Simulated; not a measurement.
# Structures of YP$_{3}$: which is lowest?

Plane-wave DFT with scalar-relativistic PAW potentials, cutoff 420 eV, Γ-centred meshes chosen by cell and gap, Gaussian smearing with energies taken to zero width. Every cell was relaxed (cell and atoms) in a run of its own, within the symmetry of its start. Functional: PBE.

Relaxed structures (starts from databases or built by putting these elements on another compound's sites):
A. R-3c, 8 atoms in the computed cell, a = 7.224 Å, c = 10.323 Å; sites (symmetry × multiplicity) Y -3. × 6, P .2 × 18; start: built
B. I4/mmm, 4 atoms in the computed cell, a = 3.861 Å, c = 9.646 Å; sites (symmetry × multiplicity) Y 4/mmm × 2, P -4m2 × 4 + 4/mmm × 2; start: built

Problem. Rank them by energy. Could pressure change the order?

Solution.
```tsv
structure	group	E − E(lowest) (meV/atom)	V (Å³/atom)	gap on mesh (eV)
A	R-3c	0.0	19.44	0.00
B	I4/mmm	95	17.97	0.00
```

A is lowest, 95 meV/atom under B. B is denser by 1.47 Å³/atom, so pressure favours it: ΔE/ΔV, with ΔE in eV and 1 eV/Å³ = 160.2 GPa, gives about 10 GPa for equal enthalpy if both cells were rigid, a rough figure since the two compress differently. Other structures may lie lower than all of these, and vibrations aren't counted.

Of two timed runs behind this (PBE cell relaxation; inputs of 4 to 8 atoms), the shorter took 61 s of wall time and the longer 2.2 min, on one thread of Arm Neoverse V2 or Intel Xeon Platinum 8259CL (Skylake/Cascade Lake). The hosts were shared with other jobs. The program was a development build.
